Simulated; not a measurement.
Level of theory: DFT PBE, scalar-relativistic, plane waves, PAW. All cells share a 420 eV cutoff and Γ-centred k meshes spaced at most about 0.3 Å⁻¹ (about 0.25 or finer for metals, 2π included). Collinear spin in cells that started with moments and kept them past the coarse steps, no spin elsewhere.

These are static total energies at zero pressure. All come from trial cells, and lower structures may exist.

**Question.** These unrelaxed guesses for V₂Te₆Mo are each relaxed within their symmetry. Order them by the energy at which they end, lowest first.
A.

```
CELL_PARAMETERS angstrom
3.21625 1.85690 7.06400
-3.21625 1.85690 7.06400
0.00000 -3.71380 7.06400
ATOMIC_POSITIONS crystal
V 0.66667 0.66667 0.66667
V 0.33333 0.33333 0.33333
Te 0.08192 0.41526 0.74859
Te 0.74859 0.08192 0.41526
Te 0.41526 0.74859 0.08192
Te 0.25141 0.91808 0.58474
Te 0.91808 0.58474 0.25141
Te 0.58474 0.25141 0.91808
Mo 0.00000 0.00000 0.00000
```

B.

```
CELL_PARAMETERS angstrom
3.20719 0.00000 0.00000
-1.60359 2.77750 0.00000
0.00000 0.00000 28.41588
ATOMIC_POSITIONS crystal
V 0.00000 0.00000 0.76769
V 0.00000 0.00000 0.23231
Te 0.00000 0.00000 0.94324
Te 0.33333 0.66667 0.71101
Te 0.33333 0.66667 0.17560
Te 0.33333 0.66667 0.82440
Te 0.33333 0.66667 0.28899
Te 0.00000 0.00000 0.05676
Mo 0.33333 0.66667 0.00000
```

**Answer.** B (ends in P-6m2, 0 meV/atom), A (ends in R-3, 52 meV/atom).

Weakly bound directions are ill-defined at this level, which has no dispersion term (P-6m2, R-3), and this can change margins and order among such cells. These runs have no spin–orbit coupling, which can matter for Te. Another magnetic order may lie lower. Cells relaxed within their symmetry can be saddle points. Some candidate types were left out of the draw beforehand, so a known form may be missing.

Run times: of two of the runs behind this (PBE cell relaxation; inputs of 9 atoms), the shorter took 4.7 min of wall time and the longer 17 min, on 4 threads of AMD EPYC (Zen 3) or Arm Neoverse V2. Launch command: `dft run input.yaml --threads 4 --pin off --max-ram 8192MiB --backend cpu --events-out ev --progress --plain --runs-dir out`. The hosts were shared, and the program was a development build.
